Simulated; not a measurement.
**Ag2S: a single-point run**

The task is a single-point run on Ag2S. The structure is shown as the input types it. The cell is built on a prototype (antifluorite) and needn't be the phase found in nature.

Program: an electronic-structure code. Level of theory: density functional or hybrid calculation with the settings of its input, plane waves (as first typed). These are calculated values, not measurements.

1 further run of the same task is left out (it didn't finish).

## 1. The structure to begin with

It takes space group Fm-3m (No. 225, cubic). Conventional cell: a = 6.193 Å, b = 6.193 Å, c = 6.193 Å, α = 90.00°, β = 90.00°, γ = 90.00°. S (site symmetry m-3m) is surrounded by 8 Ag at 2.68 Å. Ag (site symmetry -43m) is surrounded by 4 S at 2.68 Å.

Structure file:

```cif
data_structure
_symmetry_space_group_name_H-M 'P 1'
_symmetry_Int_Tables_number 1
_cell_length_a 4.3793
_cell_length_b 4.3793
_cell_length_c 4.3793
_cell_angle_alpha 60.000
_cell_angle_beta 60.000
_cell_angle_gamma 60.000
_cell_volume 59.39
loop_
_atom_site_label
_atom_site_type_symbol
_atom_site_fract_x
_atom_site_fract_y
_atom_site_fract_z
_atom_site_occupancy
S1 S 0.00000 0.00000 0.00000 1
Ag1 Ag 0.25000 0.25000 0.25000 1
Ag2 Ag 0.75000 0.75000 0.75000 1
```

## 2. The calculation

The input, input.yaml:

```yaml
crystal:
  lattice:
    - [0.0, 3.0966612346, 3.0966612346]
    - [3.0966612346, 0.0, 3.0966612346]
    - [3.0966612346, 3.0966612346, 0.0]
  atoms:
    - { symbol: S, position: [0.0, 0.0, 0.0] }
    - { symbol: Ag, position: [0.25, 0.25, 0.25] }
    - { symbol: Ag, position: [0.75, 0.75, 0.75] }
kpoints:
  mp_grid: { grid: [1, 1, 1] }
hamiltonian:
  xc: pbe
scf:
  occupations: { method: fermi_dirac, width: 0.02 }
  n_extra_bands: 4
output:
  forces: true
  stress: true
  eigenvalues: true
```

The run is started by

```console
> dft run input.yaml --threads 4 --pin off --max-ram 3686MiB --backend cpu --events-out ev --progress --plain --runs-dir out
```

Q: Will this input give a usable result? If not, why, and what should change?

This run ends as converged. It gives a pressure of 39 GPa, which is large; a structure far from rest gives such values too, whatever the setting.

Look at the input: kpoints.mp_grid.grid is [1, 1, 1]. One k-point can't sample the Brillouin zone of so small a cell.

To check: set kpoints.mp_grid.grid to [6, 6, 6].

Cost: of two timed runs behind this (inputs of 3 atoms), the shorter needed 3 s of wall time and the longer 3.4 s, on 4 threads (processor not recorded). For example: PBE single point, 3.4 s. The program was a development build.
